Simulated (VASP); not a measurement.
Here is a VASP 6.6.1 calculation.

The input INCAR:

```
SYSTEM = H2O
PREC = Accurate
ENCUT = 520
EDIFF = 1E-6
ISMEAR = 0
SIGMA = 0.05
LREAL = .FALSE.
LASPH = .TRUE.
NELM = 60
ALGO = Normal
ISIF = 2
LWAVE = .FALSE.
LCHARG = .FALSE.
METAGGA = R2SCAN
LMIXTAU = .TRUE.
IBRION = 2
NSW = 60
EDIFFG = -0.01
```

KPOINTS

```
Automatic mesh
0
G
  1 1 1
  0 0 0
```

Contents of POSCAR:

```
H2O
1.0
   10.0000000000      0.0000000000      0.0000000000
    0.0000000000     10.5000000000      0.0000000000
    0.0000000000      0.0000000000     11.0000000000
O H
1 2
Direct
    0.5000000000      0.5000000000      0.5271049545
    0.5000000000      0.5726894286      0.4728950455
    0.5000000000      0.4273105714      0.4728950455
```

Potentials or basis: VASP PAW PBE potentials, release 64 (O, H).

Launch:

```console
$ cat potpaw_PBE.64/O/POTCAR potpaw_PBE.64/H/POTCAR > POTCAR
$ mpirun -np 1 vasp_std > vasp.out
```

(1) Estimate the gap between the frontier levels.

(2) Predict the energy gained by relaxing.

Results:

(1) 7.13 eV.

(2) 0.5 meV/atom.

Timing: the r2SCAN relaxation behind this (3 atoms in its input) took 11 min on one MPI rank of Intel Xeon 6975P-C (Granite Rapids). The host was shared with other jobs, which can slow a run.
